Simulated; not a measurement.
SnTe as a GeS-type puckered monolayer at its r2SCAN geometry, run in a PAW code at 2 levels of theory. (Calculated; spin-unpolarised; the phase may be known or hypothetical.)

The r2SCAN input:
```yaml
crystal:
  lattice:
    - [4.7250220415, 0.0, 0.0]
    - [0.0, 4.4932235233, 0.0]
    - [0.0, 0.0, 29.4168237988]
  atoms:
    - { symbol: Sn, position: [0.0836214693, 0.0, 0.3701301196] }
    - { symbol: Te, position: [0.5163785307, 0.5, 0.3738664057] }
    - { symbol: Sn, position: [0.5836214693, 0.5, 0.2757587816] }
    - { symbol: Te, position: [0.0163785307, 0.0, 0.2720224955] }
  periodic: [true, true, false]
kpoints:
  mp_grid: { grid: [6, 6, 1] }
  band_path:
    path:
      - [0.0, 0.0, 0.0]
      - [0.5, 0.0, 0.0]
      - [0.5, 0.5, 0.0]
      - [0.0, 0.5, 0.0]
      - [0.39974, 0.0, 0.0]
      - [0.0, 0.411458, 0.0]
    npoints: 1
hamiltonian:
  xc: r2scan
scf:
  occupations: { method: fixed }
  n_extra_bands: 5
output:
  forces: true
  stress: true
  eigenvalues: true
```

Main results, then, where recorded, the levels near the gap in eV from the Fermi energy (columns number the bands from 0), one row a point of the path (Γ, X, S, Y, Γ–X (0.80), Y–Γ (0.18)):
```
Crystal: 4 atoms, lattice volume = 624.536 Å³
Symmetry: 4 space group operations
Space group: Pmn21 (ITA 31)
```
```
Basis set: ecut = 500 eV, 15843 PW (Γ)
k-points: 16 of 36 (time reversal used)
SCF 1 converged in 8 iterations: F = -26067.666952 eV  dr2 = 4.90e-9
Free energy (F): -26067.666952 eV
Fermi energy:    -4.514020 eV
--- Forces (eV/Å), atoms counted from 1 ---
  atom   1  Sn      0.00374      0.00000      0.00113
  atom   2  Te    -0.00375      0.00000    -0.00117
  atom   3  Sn      0.00374      0.00000    -0.00113
  atom   4  Te    -0.00375      0.00000      0.00117
--- 2D stress c σ (N/m, compression-positive) ---
       -0.019684       0.000000       0.000000
        0.000000       0.007094       0.000000
        0.000000       0.000000       0.000000
  P = ½ c Tr σ = -0.0063 N/m
```
```tsv
band_27	band_28	band_29	band_30	band_31	band_32
-1.729	-1.687	-0.673	1.642	2.930	3.444
-1.582	-0.166	-0.166	1.643	1.643	1.882
-3.276	-1.706	-1.706	3.026	3.026	4.558
-1.710	-0.518	-0.518	1.538	1.538	1.665
-1.379	-0.733	0.213	1.279	1.792	2.170
-1.509	-0.861	-0.248	1.252	1.577	2.051
```

With r2SCAN the valence top lies at Γ–X (0.80 of the way from Γ) and the conduction bottom at Y–Γ (0.18 of the way from Y), 1.04 eV higher; the smallest vertical gap, at Γ–X (0.80 of the way from Γ), is 1.07 eV. The lowest empty level at Γ–X (0.80 of the way from Γ) lies only 27 meV higher, so the place of the conduction bottom isn't settled.

Q: In the first input these blocks are replaced (the band path and keys that only write files left aside):
```yaml
kpoints:
  mp_grid: { grid: [4, 4, 1] }
hamiltonian:
  xc: pbe0
```
What comes out?

A:
```
Basis set: ecut = 420 eV, 12167 PW (Γ)
k-points: 9 of 16 (time reversal used)
SCF 1 stopped early in 4 iterations: F = -26009.252810 eV  dr2 = 5.88e-5
Exchange kernel: α = 0.2500, full range, Wigner–Seitz truncation, v(0) = 15520.6371 eV·Å³, q-mesh 4×4×1
SCF 2 stopped early in 7 iterations: F = -26023.037272 eV  dr2 = 1.71e-6
hybrid outer 1: dexx = +2.314e-2 eV, tail = 2.13e-4 eV
SCF 3 converged in 5 iterations: F = -26023.036913 eV  dr2 = 2.92e-9
hybrid outer 2: dexx = +3.275e-6 eV, tail = 7.63e-8 eV, Δε = 3.23e-3 eV, ΔF = 1.42e-2 eV/Å
SCF 4 converged in 2 iterations: F = -26023.036912 eV  dr2 = 1.63e-9
hybrid outer 3: dexx = +4.853e-9 eV, tail = 3.48e-9 eV, Δε = 1.04e-4 eV, ΔF = 5.00e-4 eV/Å
Free energy (F): -26023.036912 eV
Fermi energy:    -5.084661 eV
--- Forces (eV/Å), atoms counted from 1 ---
  atom   1  Sn      0.04640      0.00000    -0.08225
  atom   2  Te    -0.04639      0.00000    -0.08889
  atom   3  Sn      0.04640      0.00000      0.08225
  atom   4  Te    -0.04639      0.00000      0.08889
--- 2D stress c σ (N/m, compression-positive) ---
       -0.344324       0.000000       0.000000
        0.000000      -0.182877       0.000000
        0.000000       0.000000       0.000000
  P = ½ c Tr σ = -0.2636 N/m
```
```tsv
band_27	band_28	band_29	band_30	band_31	band_32
-1.748	-1.673	-0.617	2.699	3.871	4.608
-1.550	0.000	0.000	2.548	2.548	2.941
-3.437	-1.722	-1.722	4.152	4.152	5.505
-1.702	-0.400	-0.400	2.461	2.461	2.679
-1.327	-0.669	0.474	2.100	2.840	3.245
-1.476	-0.810	-0.068	2.127	2.572	3.061
```
PBE0 gives a direct gap of 1.63 eV at Γ–X (0.80 of the way from Γ). The lowest empty level at Y–Γ (0.18 of the way from Y) lies only 27 meV higher, so the place of the conduction bottom isn't settled. The mean stress, -0.3 N/m, is small, and the program warns that its thresholds are loose for a hybrid's stress.

Small level splittings and stresses of the hybrids carry the error of their coarser meshes.

Totals of different functionals can't be compared.

No spin-orbit coupling is included; it can move band edges with weight on the heavy atoms by tenths of an eV.

Wall-clock times with 4 atoms in the input: PBE band structure, 25 s on 2 threads; PBE relaxation, 37 s on one NVIDIA H100 GPU, with 2 threads; r2SCAN single point, 37 s on 2 threads; PBE0 single point, 52 s on one NVIDIA H100 GPU, with 2 threads; r2SCAN relaxation, 54 s on one NVIDIA H100 GPU, with 2 threads. They ran on 2 threads of AMD EPYC 7R13 (Zen 3), plus one NVIDIA H100 GPU for 3 of the runs. This isn't a like-for-like benchmark. The hosts were shared with other jobs. The program was a development build.
